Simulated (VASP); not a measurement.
# Ir: Hubbard U by linear response

Ir, Fm-3m (no. 225), 27 atoms in the cell. PBE, linear-response Hubbard U; PAW potentials Ir (PBE set).

Shifted element: Ir; Shifted shell (l): 2; Cell repeated: 3 × 3 × 3; Shifts (eV): -0.2, -0.1, 0.1, 0.2.

## Input

INCAR.step1:
```
  ALGO = Normal
  AMIX = 0.2
  AMIX_MAG = 0.8
  BMIX = 1E-4
  BMIX_MAG = 1E-4
  EDIFF = 1E-7
  ENCUT = 450
  GGA = PE
  ISMEAR = 1
  ISPIN = 2
  LASPH = T
  LCHARG = T
  LMAXMIX = 4
  LORBIT = 11
  LREAL = F
  LWAVE = T
  MAGMOM = 0 0 0 0 0 0 0 0 0 0 0 0 0 0 0 0 0 0 0 0 0 0 0 0 0 0 0
  NELM = 200
  PREC = Accurate
  SIGMA = 0.1
```

INCAR.step2, as INCAR.step1 but for:
```
- LCHARG = T
- LWAVE = T
+ ICHARG = 11
+ ISTART = 1
+ LCHARG = F
+ LDAU = T
+ LDAUJ = -0.2 0
+ LDAUL = 2 -1
+ LDAUPRINT = 1
+ LDAUTYPE = 3
+ LDAUU = -0.2 0
+ LWAVE = F
```

INCAR.step3, as INCAR.step2 but for:
```
- ICHARG = 11
+ ICHARG = 1
```

INCAR.step4, as INCAR.step3 but for:
```
- ICHARG = 1
- LDAUJ = -0.2 0
- LDAUU = -0.2 0
+ ICHARG = 11
+ LDAUJ = -0.1 0
+ LDAUU = -0.1 0
```

INCAR.step5, as INCAR.step4 but for:
```
- ICHARG = 11
+ ICHARG = 1
```

INCAR.step6, as INCAR.step5 but for:
```
- ICHARG = 1
- LDAUJ = -0.1 0
- LDAUU = -0.1 0
+ ICHARG = 11
+ LDAUJ = 0.1 0
+ LDAUU = 0.1 0
```

INCAR.step7, as INCAR.step6 but for:
```
- ICHARG = 11
+ ICHARG = 1
```

INCAR.step8, as INCAR.step7 but for:
```
- ICHARG = 1
- LDAUJ = 0.1 0
- LDAUU = 0.1 0
+ ICHARG = 11
+ LDAUJ = 0.2 0
+ LDAUU = 0.2 0
```

INCAR.step9, as INCAR.step8 but for:
```
- ICHARG = 11
+ ICHARG = 1
```

KPOINTS:
```
k-points
0
Gamma
  4 4 4
```

POSCAR:
```
Ir
1.0
    0.0000000000      5.7468000000      5.7468000000
    5.7468000000      0.0000000000      5.7468000000
    5.7468000000      5.7468000000      0.0000000000
Ir Ir
1 26
Direct
    0.0000000000      0.0000000000      0.0000000000
    0.0000000000      0.0000000000      0.3333333333
    0.0000000000      0.0000000000      0.6666666667
    0.0000000000      0.3333333333      0.0000000000
    0.0000000000      0.3333333333      0.3333333333
    0.0000000000      0.3333333333      0.6666666667
    0.0000000000      0.6666666667      0.0000000000
    0.0000000000      0.6666666667      0.3333333333
    0.0000000000      0.6666666667      0.6666666667
    0.3333333333      0.0000000000      0.0000000000
    0.3333333333      0.0000000000      0.3333333333
    0.3333333333      0.0000000000      0.6666666667
    0.3333333333      0.3333333333      0.0000000000
    0.3333333333      0.3333333333      0.3333333333
    0.3333333333      0.3333333333      0.6666666667
    0.3333333333      0.6666666667      0.0000000000
    0.3333333333      0.6666666667      0.3333333333
    0.3333333333      0.6666666667      0.6666666667
    0.6666666667      0.0000000000      0.0000000000
    0.6666666667      0.0000000000      0.3333333333
    0.6666666667      0.0000000000      0.6666666667
    0.6666666667      0.3333333333      0.0000000000
    0.6666666667      0.3333333333      0.3333333333
    0.6666666667      0.3333333333      0.6666666667
    0.6666666667      0.6666666667      0.0000000000
    0.6666666667      0.6666666667      0.3333333333
    0.6666666667      0.6666666667      0.6666666667
```

Commands (each step's output is kept before the next begins):
```
cat potpaw_PBE.64/Ir/POTCAR potpaw_PBE.64/Ir/POTCAR > POTCAR
cp INCAR.step1 INCAR
mpirun -np 4 vasp_std > vasp.out
cp CHGCAR CHGCAR.0
cp WAVECAR WAVECAR.0
cp INCAR.step2 INCAR
mpirun -np 4 vasp_std > vasp.out
cp CHGCAR.0 CHGCAR
cp WAVECAR.0 WAVECAR
cp INCAR.step3 INCAR
mpirun -np 4 vasp_std > vasp.out
cp CHGCAR.0 CHGCAR
cp WAVECAR.0 WAVECAR
cp INCAR.step4 INCAR
mpirun -np 4 vasp_std > vasp.out
cp CHGCAR.0 CHGCAR
cp WAVECAR.0 WAVECAR
cp INCAR.step5 INCAR
mpirun -np 4 vasp_std > vasp.out
cp CHGCAR.0 CHGCAR
cp WAVECAR.0 WAVECAR
cp INCAR.step6 INCAR
mpirun -np 4 vasp_std > vasp.out
cp CHGCAR.0 CHGCAR
cp WAVECAR.0 WAVECAR
cp INCAR.step7 INCAR
mpirun -np 4 vasp_std > vasp.out
cp CHGCAR.0 CHGCAR
cp WAVECAR.0 WAVECAR
cp INCAR.step8 INCAR
mpirun -np 4 vasp_std > vasp.out
cp CHGCAR.0 CHGCAR
cp WAVECAR.0 WAVECAR
cp INCAR.step9 INCAR
mpirun -np 4 vasp_std > vasp.out
```

## Result

- U (eV): 1.6
- Bare response (electrons/eV): 1.005
- Relaxed response (electrons/eV): 0.387

Electrons in the shifted shell, density kept fixed:

| Shift (eV) | Electrons |
|---|---|
| -0.20 | 6.783 |
| -0.10 | 6.888 |
| 0.00 | 6.990 |
| 0.10 | 7.089 |
| 0.20 | 7.185 |

Electrons in the shifted shell, density relaxed:

| Shift (eV) | Electrons |
|---|---|
| -0.20 | 6.914 |
| -0.10 | 6.952 |
| 0.00 | 6.990 |
| 0.10 | 7.029 |
| 0.20 | 7.069 |

Limits: The slopes are limited by the printed digits (0.001 electrons) and by how far each density was converged; images of the shifted atom lie 8.1 Å apart, and larger cells weren't run.

VASP 6.6.1 took 1372 s on 4 cores (Intel Xeon 6975P-C (Granite Rapids)), a shared host.
